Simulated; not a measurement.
## Ga2SbN (ordering on wurtzite): the band gap by level of theory

All numbers come from an electronic-structure code. All values are calculated for a non-magnetic cell, which may be hypothetical.

Ga2SbN, ordered on the wurtzite lattice (P3m1) with 4 atoms a cell, relaxed with r2SCAN. Space group P3m1 (No. 156), trigonal; a = 3.691 Å, c = 6.516 Å in the conventional setting, 19.22 Å³ an atom. Around N lie 4 Ga at 1.93–2.18 Å; around Sb lie 4 Ga at 2.55–2.73 Å; around Ga lie 1 N at 1.93 Å and 3 Sb at 2.55 Å; around Ga lie 3 N at 2.18 Å and 1 Sb at 2.73 Å.

Relaxed lattice by functional, symmetry kept:

| functional | k mesh | a (Å) | c (Å) | volume (Å³/atom) |
| --- | --- | --- | --- | --- |
| PBE | 12×12×4 | 3.717 | 6.651 | 19.89 |
| r2SCAN | 12×12×4 | 3.691 | 6.516 | 19.22 |

Band edges at fixed r2SCAN geometry:
```
  level   k mesh             gap (eV)  kind  edges  least direct gap (eV)
    PBE  12×12×4  none (overlap 1.50)     –      –                      –
PBE+SOC  12×12×4  none (overlap 1.23)     –      –                      –
 r2SCAN  12×12×4  none (overlap 1.47)     –      –                      –
```
All runs use a smearing of 0.02 eV.
Wave cutoffs: 420 eV, 500 eV (r2SCAN).
Points off the special ones are mesh points or PBE's searched band edges, reused at the other levels.

With r2SCAN the bands overlap by 1.47 eV (counted from 1, band 23 peaks at Γ and band 24 bottoms out at k = (0.083, 1/6, 0)): no gap. PBE+SOC gives no gap: the lowest nominally empty band dips 1.23 eV below the top of the last filled one (its bottom at K–Γ (0.60 of the way from K), the top at Γ), so the cell is a metal or semimetal at this level.

No level opens a gap, but no hybrid is among them, and semilocal functionals can close a real gap.

Only the levels marked +SOC include spin-orbit coupling.

Coordinates of k points refer to the reciprocal vectors of the primitive cell of the runs.

Cost: 5 timed runs behind this (inputs of 4 atoms) took 14 s to 1.7 min of wall time each (median 73 s), on 2 threads of Arm Neoverse V1. Of these: PBE band structure, 14 s; r2SCAN single point, 20 s; PBE relaxation, 77 s; r2SCAN relaxation, 1.7 min. Launch command: `dft run input.yaml --threads 2 --pin off --max-ram 2211MiB --backend cpu --events-out ev --progress --plain --runs-dir out`. This isn't a like-for-like benchmark. The hosts were shared with other jobs. The program was a development build.
